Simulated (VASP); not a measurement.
Runs of VASP 6.6.1 on Zr3Ge. It takes space group Fm-3m (No. 225, cubic). The conventional cell has a = 6.888 Å, b = 6.888 Å, c = 6.888 Å, α = 90.00°, β = 90.00°, γ = 90.00°. Around Zr (site symmetry -43m) lie 4 Zr at 2.98 Å and 4 Ge at 2.98 Å. Zr (site symmetry m-3m) has 8 Zr at 2.98 Å as nearest neighbours. Ge (site symmetry m-3m) has 8 Zr at 2.98 Å as nearest neighbours. The cell was built by a generator and needn't be a form met in nature.

```tsv
level	potentials or basis	gap on the mesh (eV)	pressure (GPa)	relaxed volume (Å³/atom)
vdW-DF-cx	VASP PAW PBE potentials, release 64 (Zr_sv, Ge_d)	none	0.0	19.70
PBEsol	VASP PAW PBE potentials, release 64 (Zr_sv, Ge_d)	none	-0.1	19.61
BLYP	VASP PAW PBE potentials, release 64 (Zr_sv, Ge_d)	none	0.0	(b)
optB88-vdW	VASP PAW PBE potentials, release 64 (Zr_sv, Ge_d)	none	0.0	20.30
RPBE	VASP PAW PBE potentials, release 64 (Zr_sv, Ge_d)	none	0.0	20.89
LDA	VASP PAW LDA potentials, release 64 (Zr_sv, Ge_d)	none	0.0	19.08
PW91	VASP PAW PBE potentials, release 64 (Zr_sv, Ge_d)	none	0.0	-
rev-vdW-DF2	VASP PAW PBE potentials, release 64 (Zr_sv, Ge_d)	none	0.0	(c)
revPBE	VASP PAW PBE potentials, release 64 (Zr_sv, Ge_d)	none	0.0	(a)
AM05	VASP PAW PBE potentials, release 64 (Zr_sv, Ge_d)	none	-0.1	19.57
```

Alike in all rows: task relaxation of cell and atoms; no spin polarisation; cell relaxed; k mesh 5 × 5 × 5; cutoff (eV) 600; smearing fermi-dirac 0.05 eV.

Fill in the values left out.

(a) 20.76; (b) 21.39; (c) 20.02.

Caveats: the PAW data sets were made with another functional, which shifts forces and pressure a little (some runs); the relaxation stopped at its first step, so nothing moved (some runs).

A k mesh can miss the band edges, and the runs leave out spin-orbit coupling on Ge, Zr.

A gap of «none» marks a metal or a gap under the smearing width.

Runs at the PBE level aren't shown here.

Time and hardware: 10 timed runs behind this (inputs of 4 atoms) took 31 s to 4.5 min of wall time each (median 86 s), on one MPI rank of Intel Xeon Platinum 8488C (Sapphire Rapids). Among them: PW91 cell relaxation, 31 s; PBEsol cell relaxation, 76 s; LDA cell relaxation, 79 s; AM05 cell relaxation, 92 s; optB88-vdW cell relaxation, 4.4 min; vdW-DF-cx cell relaxation, 4.5 min. Launch command: `mpirun -np 1 vasp_std > vasp.out`. This isn't a like-for-like benchmark. The hosts were shared with other jobs, which can slow a run.
